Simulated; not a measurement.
## GdSe in the rocksalt structure

Computed with an electronic-structure code (plane waves, PAW, 420 eV cutoff): HSE06, scalar-relativistic, collinear spin, Γ-centred 6×6×6 mesh, 0.05 eV Gaussian smearing. The datasets are the program's generated set soft_2.

```yaml
crystal:
  lattice:
    - [0.00000, 2.90266, 2.90266]
    - [2.90266, 0.00000, 2.90266]
    - [2.90266, 2.90266, 0.00000]
  atoms:
    - { symbol: Gd, position: [0.50000, 0.50000, 0.50000] }
    - { symbol: Se, position: [0.00000, 0.00000, 0.00000] }
```

The start was a prototype's sites filled with these elements; the Crystallography Open Database holds the compound in this structure.

Magnetic state: ferromagnetic, site spin moments Gd 7.04 μB.

The volume is at zero pressure for this level.

The cell has space group Fm-3m (read at 0.01 Å). In it the stress is 0.00, 0.00, 0.00, 0.00, 0.00, 0.00 GPa and the largest force component 0.000 eV/Å. Each change below starts from this cell, without further relaxation. Stress is in GPa, positive in compression, in the order xx, yy, zz, yz, xz, xy; energies are counted from the cell above and are free energies with the smearing's entropy, which match forces and stress in a metal.

Question: What happens when atom 2 (Se) is moved by 0.20 Å along z?

Answer: The energy changes by 144.8 meV per cell, and the force on it along the shift is -1.499 eV/Å (−F/u = 7.49 eV/Å²). Stress: -0.15, -0.15, 4.67, 0.00, 0.00, 0.00. Spin moments: Gd 7.01 μB.
```
atom  Fx (eV/Å)     Fy      Fz
 Gd1      0.000  0.000   1.499
 Se2      0.000  0.000  -1.499
```
In a harmonic crystal the energy would rise by −½F·u = ½ × 7.49 × 0.20² eV = 149.9 meV, close to the run's value; the rest is anharmonic or numerical.

Question: What stress follows from an engineering strain of 2 % in xz, atoms carried along?

Answer: -0.01, 0.02, -0.01, 0.00, -0.20, 0.00 GPa; the energy changes by -0.2 meV per cell.
The stress implies an energy change of 0.6 meV, which the run doesn't match: the electronic state changed under the strain or, in a metal, the mesh is too coarse, so no elastic constant can be read from it.

Scalar-relativistic only: spin–orbit splittings of the heavy atoms' levels are missing. The run wasn't fully tested for a lower electronic state. Pressures of hybrids are less tightly converged. For a metal under a hybrid functional this mesh is coarse. Site moments are of spin, integrated over atomic spheres. No antiparallel order was tried.

Run times: 3 timed runs behind this (HSE06 single point; inputs of 2 atoms) needed 79 s to 5.9 min of wall time each, on 4 threads of Intel Xeon Platinum 8259CL (Skylake/Cascade Lake). Launch command: `dft run input.yaml --threads 4 --pin off --max-ram 8192MiB --backend cpu --events-out ev --progress --plain --runs-dir out`. The hosts were shared, so the times are rough. The program was a development build.
